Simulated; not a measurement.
The calculation used DFT PBE, scalar-relativistic, plane waves, PAW. All cells share a 420 eV cutoff and Γ-centred k meshes spaced about 0.3 Å⁻¹ or finer (0.25 for metals, 2π included). Collinear spin where magnetic atoms keep a moment.

Relaxed structures of Co2Si, with energies over the first row. Coordination counts Si atoms around Co (those within 1.25 times the shortest such distance or 1.15 times the sum of covalent radii; a plus sign parts nearer from farther groups; a slash parts the counts of unlike sites).

```tsv
#	form	sites	V (Å³/atom)	coordination	ΔE (meV/atom)	moments
1	Pnma	Co 4c, 4c; Si 4c	10.6	Co 4+1/5	0	ferromagnetic moments up to 0.4 μB
2	Fe2P type, P-62m	Co 3f, 3g; Si 2c, 1b	11.3	Co 4/5	99	ferromagnetic moments up to 1.1 μB
3	I4/mmm	Co 4e; Si 2a	10.7	Co 4	126	ferromagnetic moments up to 0.8 μB
4	Cu2Sb type, P4/nmm	Co 2c, 2a; Si 2c	11.4	Co 4/1+4	146	ferromagnetic moments up to 0.9 μB
```

A further structure, relaxed alike (no moments):

```cif
data_structure
_symmetry_space_group_name_H-M 'P6_3/mmc'
_symmetry_Int_Tables_number 194
_cell_length_a 3.8882
_cell_length_b 3.8882
_cell_length_c 4.8936
_cell_angle_alpha 90.000
_cell_angle_beta 90.000
_cell_angle_gamma 120.000
_cell_volume 64.07
loop_
_atom_site_label
_atom_site_type_symbol
_atom_site_symmetry_multiplicity
_atom_site_Wyckoff_symbol
_atom_site_fract_x
_atom_site_fract_y
_atom_site_fract_z
_atom_site_occupancy
Co1 Co 2 a 0.00000 0.00000 0.50000 1
Co2 Co 2 d 0.33333 0.66667 0.75000 1
Si1 Si 2 c 0.66667 0.33333 0.75000 1
```

Question: Where does it fall in the ranking, and at what energy?

Answer: It falls between rows 1 and 2, 77 meV/atom above row 1, with space group P6_3/mmc (No. 194) and 10.7 Å³/atom; it is of the Ni2In type. Counting Si atoms around Co, this cell has Co 5/6 and row 1 has Co 4+1/5. Co on a site of symmetry -3m has 8 Co at 2.45–2.56 Å and 6 Si at 2.56 Å; around Co on a site of symmetry -6m2 lie 3 Si at 2.24 Å, 2 Si at 2.45 Å and 6 Co at 2.56 Å; Si has 3 Co at 2.24 Å and 8 Co at 2.45–2.56 Å.

For metals, differences of a few meV/atom aren't resolved. Another magnetic order may lie lower. Trial moments fell under 0.15 μB along the way in P6_3/mmc; another start might hold them. Cells relaxed within their symmetry can be saddle points. The part of the Crystallography Open Database at hand lists Co2Si in space group No. 62, among them Pnma; no cell here was matched to those entries.

Time and hardware: 6 of the runs behind this (PBE cell relaxation; inputs of 3 to 12 atoms) took 43 s to 7.5 min of wall time each (median 3.8 min), on 1 to 4 threads of Arm Neoverse V2. Launch command of the longest: `dft run input.yaml --threads 1 --pin off --max-ram 2560MiB --backend cpu --events-out ev --progress --plain --runs-dir out`. The hosts were shared with other jobs. The program was a development build.
